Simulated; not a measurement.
The calculation used DFT PBE, scalar-relativistic, plane waves, PAW. All cells share a 420 eV cutoff and Γ-centred k meshes spaced at most about 0.3 Å⁻¹ (about 0.25 or finer for metals, 2π included). No spin polarisation in the final relaxations.

Temperature and zero-point effects are left out. All come from trial cells, and lower structures may exist.

Question: Order these relaxed structures of Cu4Sn by energy, lowest first, with the energy over the lowest of them.
A.

Space group I4/m (No. 87). a = 6.069 Å, b = 6.069 Å, c = 3.813 Å, α = 90.00°, β = 90.00°, γ = 90.00°
| atom | site | symmetry | x | y | z |
| --- | --- | --- | --- | --- | --- |
| Cu | 8h | m.. | 0.9028 | 0.6887 | 0.5000 |
| Sn | 2a | 4/m.. | 0.0000 | 0.0000 | 0.0000 |

B.

Space group P6_3/mmc (No. 194). a = 2.938 Å, b = 2.938 Å, c = 20.300 Å, α = 90.00°, β = 90.00°, γ = 120.00°
```tsv
atom	site	symmetry	x	y	z
Cu	4f	3m.	0.3333	0.6667	0.8619
Cu	4f	3m.	0.3333	0.6667	0.0461
Sn	2c	-6m2	0.3333	0.6667	0.2500
```

Answer: A (0 meV/atom), B (258 meV/atom). Forms: A Cu and Sn ordered on fcc sites, I4/m; B Cu and Sn ordered on hcp sites, P6_3/mmc. Counting all near atoms (those within 1.25 times the shortest distance at each site; a plus sign parts nearer from farther groups; a slash parts the counts of unlike sites): A has Cu 12, Sn 12; B has Cu 3+9/6+6, Sn 12. Even the lowest lies +0.03 eV/atom against the elements.

With atoms moved at random, I4/m came back. Other cells relaxed within their symmetry can be saddle points. Some candidate types were left out of the draw beforehand, so a known form may be missing.

Time and hardware: of two of the runs behind this (PBE cell relaxation; inputs of 5 to 10 atoms), the shorter took 73 s of wall time and the longer 82 s, on one thread of AMD EPYC 9R45 (Zen 5). Launch command: `dft run input.yaml --threads 1 --pin off --max-ram 2560MiB --backend cpu --events-out ev --progress --plain --runs-dir out`. The hosts were shared with other jobs. The program was a development build.
